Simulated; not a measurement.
Is this YB₆ structure a true minimum?

The cell was found from a structure generator's guess, not taken from experiment.

Computed with DFT PBE, scalar-relativistic, plane waves, PAW. Cutoff 420 eV; k points 8×8×8 on the computed 7-atom cell (Γ-centred); Gaussian smearing, width 0.10 eV; no spin polarisation.

The cell below (7 atoms, space group Pm-3m (No. 221)) is relaxed within its symmetry.

```xyz
7
Lattice="4.0976 0.0000 0.0000 0.0000 4.0976 0.0000 0.0000 0.0000 4.0976" Properties=species:S:1:pos:R:3 pbc="T T T"
Y     0.0000    0.0000    0.0000
B     2.0488    2.0488    0.8151
B     3.2825    2.0488    2.0488
B     2.0488    3.2825    2.0488
B     2.0488    0.8151    2.0488
B     0.8151    2.0488    2.0488
B     2.0488    2.0488    3.2825
```

For the test it was strained at random (σ = 1.5 % a component), the atoms were moved at random (σ = 0.10 Å), and all was relaxed again on a coarse 6×6×6 mesh (in the run’s order of axes) with 0.20 eV smearing, with no symmetry imposed.

The cell is a metal run without spin; a magnetic state may lie lower.

Q: What happens?

A: It returns, within 1 meV/atom of the unmoved cell on that mesh and with the same symmetry when read at 0.1 Å. No instability shows in this cell; modes of other wave vectors, which need another repeat, aren't tested.

Wall-clock times with 7 atoms in the input, where recorded: PBE single point, 2 s; PBE cell relaxation (2 runs), 13 s to 2.5 min each. They ran on one thread of Arm Neoverse V1. The times give a sense of scale, and aren't a controlled comparison. The hosts were shared, so the times are rough. The program was a development build.
